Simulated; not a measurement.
Theory: DFT PBE, scalar-relativistic, plane waves, PAW, and for the lanthanide a 4f-in-core norm-conserving potential. Cutoff 690 eV, Γ-centred meshes of about 0.25 Å⁻¹ or finer for metals and 0.3 Å⁻¹ for insulators (2π included), Gaussian smearing. No spin polarisation.

All energies are static (0 K, no zero-point motion).

Compare these two cells of Ba2Ho3Te, each relaxed at this level.

A.

```xyz
6
Lattice="5.5228 0.0000 0.0000 -2.7614 4.7829 0.0000 0.0000 0.0000 9.8579" Properties=species:S:1:pos:R:3 pbc="T T T"
Ba    2.7614    1.5943    8.1582
Ba    0.0000    3.1886    1.6998
Ho    2.7614    1.5943    4.3076
Ho    0.0000    3.1886    5.5504
Ho    0.0000    0.0000    4.9290
Te    0.0000    0.0000    0.0000
```

B.

```xyz
6
Lattice="4.9197 0.0000 0.0000 0.0000 4.9197 0.0000 0.0000 0.0000 9.2204" Properties=species:S:1:pos:R:3 pbc="T T T"
Ba    2.4598    2.4598    2.0527
Ba    2.4598    2.4598    7.7506
Ho    0.0000    2.4598    5.2677
Ho    2.4598    0.0000    5.2677
Ho    0.0000    0.0000    8.0508
Te    0.0000    0.0000    3.0353
```

Question: Which is lower in energy, and by how much?

Answer: A is lower, by 23 meV/atom. A has space group P-3m1 (No. 164), 43.4 Å³/atom and no gap on its mesh; B has space group P4mm (No. 99), 37.2 Å³/atom and no gap. Counting Ba or Ho atoms around Te (for each partner element, those within 1.25 times its shortest distance or 1.15 times the sum of covalent radii, where it is the nearest in units of that sum or under 1.3), A has Te 6 and B has Te 8. The lower one is the more open, so pressure narrows the difference. Both come from trial cells of a structure search.

The k mesh leaves some 4 meV/atom of noise in the energy of each metallic cell. These runs have no spin–orbit coupling, which can matter for Te. A has imaginary phonons (to 29i cm⁻¹ on its k mesh, which matters in a metal), so it may be a saddle point. Other cells relaxed within their symmetry can be saddle points.

The lanthanide is trivalent by construction, without f bands, f moments or other valences.

Wall times, where recorded: PBE cell relaxation (2 runs, 6 atoms), 4.1 to 6.6 min each on one thread; PBE phonon run, 12 min on 3 threads. They ran on Arm Neoverse V2. Launch command of the longest: `dft run input.yaml --threads 3 --pin off --max-ram 8448MiB --backend cpu --events-out ev --progress --plain --runs-dir out`. Each time covers all that its run computed. The hosts were shared with other jobs. The program was a development build.
